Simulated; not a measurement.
Molecular dynamics on a 2×2×1 supercell (16 atoms) of SnPbSe₂ (ordering on rocksalt), relaxed with r2SCAN. Forces come from r2SCAN: constant energy and volume (NVE), velocities drawn at 600 K, steps of 1 fs. Computed, non-magnetic; the trajectory is short and the cell small, so nothing here is a converged average. The structure comes from a prototype and may be hypothetical.

```yaml
crystal:
  lattice:
    - [8.6166117966, 0.0, 0.0]
    - [0.0, 8.6166117966, 0.0]
    - [0.0, 0.0, 6.1147028166]
  atoms:
    - { symbol: Sn, position: [0.0, 0.0, 0.0] }
    - { symbol: Se, position: [0.0, 0.0, 0.5] }
    - { symbol: Pb, position: [0.25, 0.25, 0.5] }
    - { symbol: Se, position: [0.25, 0.25, 0.0] }
    - { symbol: Sn, position: [0.0, 0.5, 0.0] }
    - { symbol: Se, position: [0.0, 0.5, 0.5] }
    - { symbol: Pb, position: [0.25, 0.75, 0.5] }
    - { symbol: Se, position: [0.25, 0.75, 0.0] }
    - { symbol: Sn, position: [0.5, 0.0, 0.0] }
    - { symbol: Se, position: [0.5, 0.0, 0.5] }
    - { symbol: Pb, position: [0.75, 0.25, 0.5] }
    - { symbol: Se, position: [0.75, 0.25, 0.0] }
    - { symbol: Sn, position: [0.5, 0.5, 0.0] }
    - { symbol: Se, position: [0.5, 0.5, 0.5] }
    - { symbol: Pb, position: [0.75, 0.75, 0.5] }
    - { symbol: Se, position: [0.75, 0.75, 0.0] }
kpoints:
  mp_grid: { grid: [2, 2, 2] }
hamiltonian:
  xc: r2scan
scf:
  occupations: { method: fermi_dirac, width: 0.052 }
md:
  ensemble: nve
  temperature: 600
  timestep: 1.0
  n_steps: 40
  initial_velocities: maxwell_boltzmann
  seed: 9486
```

Run as `dft run input.yaml --threads 4 --pin off --max-ram 3686MiB --backend cpu --events-out ev --progress --plain --runs-dir out`. It ended after 7.6 min on 4 threads of Arm Neoverse N1, with other jobs on the host; peak host memory 2.8 GiB.

```csv
step,t (fs),T (K),free energy F from step 0 (meV/atom),kinetic energy (meV/atom),largest force (eV/Å)
0,0,600,0.0,72.7,0.00
1,1,600,0.0,72.7,0.03
2,2,600,0.1,72.7,0.05
3,3,599,0.1,72.6,0.08
4,4,598,0.2,72.5,0.10
5,5,597,0.4,72.3,0.13
6,6,596,0.5,72.2,0.15
7,7,594,0.7,72.0,0.18
8,8,592,0.9,71.8,0.20
9,9,590,1.2,71.5,0.23
10,10,588,1.4,71.3,0.25
11,11,586,1.7,71.0,0.28
12,12,583,2.0,70.7,0.30
13,13,580,2.4,70.3,0.32
14,14,577,2.8,69.9,0.35
15,15,574,3.2,69.5,0.37
16,16,570,3.6,69.1,0.40
17,17,567,4.0,68.7,0.42
18,18,563,4.5,68.2,0.44
19,19,559,5.0,67.7,0.47
```

The temperature goes from 600 K to 559 K in 19 fs. The conserved energy stays within 0.00 meV an atom. By the last step the atoms have moved 0.07 Å in the root mean square, the drift of the whole cell taken out, 0.12 Å at most. The job's limit cut the run after 19 of 40 steps.

Positions (Å) and forces (eV/Å) at step 19:
```
Sn  -0.001   0.041  -0.012     0.144  -0.144  -0.089
Se   0.055   0.099   3.087    -0.090  -0.447   0.094
Pb   2.118   2.143   3.055     0.195   0.014   0.027
Se   2.114   2.158   0.064    -0.157  -0.110  -0.122
Sn   0.020   4.276   0.027     0.045   0.132   0.081
Se  -0.001   4.320   3.030    -0.091   0.114  -0.046
Pb   2.151   6.454   3.061     0.126   0.095  -0.024
Se   2.201   6.498   0.006    -0.206   0.001   0.045
Sn   4.344   0.014  -0.055    -0.064  -0.213  -0.075
Se   4.265   0.034   3.052     0.097  -0.134   0.162
Pb   6.519   2.205   3.043    -0.115  -0.152   0.004
Se   6.387   2.133   0.019     0.162   0.116  -0.003
Sn   4.313   4.246   0.045     0.046   0.206   0.019
Se   4.359   4.219   3.072    -0.003   0.463  -0.051
Pb   6.438   6.445   3.017    -0.063   0.066   0.020
Se   6.403   6.410   0.036    -0.026  -0.006  -0.042
```
